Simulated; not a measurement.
Runs of the program on TaTe. Symmetry: Pm-3m, No. 221, cubic system. Conventional cell: a = 3.617 Å, b = 3.617 Å, c = 3.617 Å, α = 90.00°, β = 90.00°, γ = 90.00°. Ta (site symmetry m-3m) has 8 Te at 3.13 Å as nearest neighbours. Te (site symmetry m-3m) has 8 Ta at 3.13 Å as nearest neighbours. The cell was built by a generator and needn't be a form met in nature.

```tsv
task	level	cell	k mesh	cutoff (eV)	smearing	atoms under strain	points for each segment of the path	gap on the mesh (eV)	pressure (GPa)	relaxed volume (Å³/atom)
elastic constants	LDA	as given	5 × 5 × 5	420	fermi-dirac 0.05 eV	relaxed	-	none	-22.3	-
band structure	BLYP	as given	7 × 7 × 7	420	fermi-dirac 0.05 eV	-	14	none	(a)	-
band structure	r2SCAN	as given	7 × 7 × 7	500	fermi-dirac 0.05 eV	-	14	none	-18.2	-
relaxation of cell and atoms	revPBE	relaxed	7 × 7 × 7	420	fermi-dirac 0.05 eV	-	-	none	0.0	(b)
phonons	LDA	as given	5 × 5 × 5	420	fermi-dirac 0.05 eV	-	-	none	-	-
relaxation of cell and atoms	BLYP	relaxed	7 × 7 × 7	420	fermi-dirac 0.05 eV	-	-	none	0.0	21.24
single point	PBE	as given	7 × 7 × 7	420	gaussian 0.012 eV	-	-	none	-16.5	-
```

Alike in all rows: potentials or basis built-in PAW; no spin polarisation.

Question: Estimate the missing entries.

Answer: (a) -9.8; (b) 20.22.

Caveats: the PAW data sets come from PBE, with cores solved anew for the run's functional, which leaves a small shift of forces and pressure (some runs); so large a pressure means that the cell lies far from this level's equilibrium, or that cutoff or potentials fall short (some runs); spin-orbit coupling is left out, which moves the levels of the heavy elements (some runs); the plane-wave basis is chosen anew once the cell has moved, so the energies of steps on either side of that aren't comparable (some runs); the cell is more than 3 GPa from zero pressure, which shifts response properties (some runs); elastic constants of metals need much finer meshes, so these are rough (some runs).

A k mesh can miss the band edges, and the runs leave out spin-orbit coupling on Ta, Te.

A gap of «none» marks a metal or a gap under the smearing width.

Wall-clock times: PBE single point (2 atoms), 1.1 s; BLYP band structure (2 atoms), 2.7 s; LDA phonon run, 3.8 s; r2SCAN band structure (2 atoms), 4.5 s; LDA elastic-constant run (2 atoms), 4.9 s; revPBE cell relaxation (2 atoms), 5.4 s; BLYP cell relaxation (2 atoms), 6.3 s. They ran on 2 threads of Intel Xeon at 2.7 GHz. Launch command: `dft run input.yaml --threads 2 --pin off --max-ram 5632MiB --backend cpu --events-out ev --progress --plain --runs-dir out`. Each time covers all that its run computed. The hosts were shared, and the program was a development build.
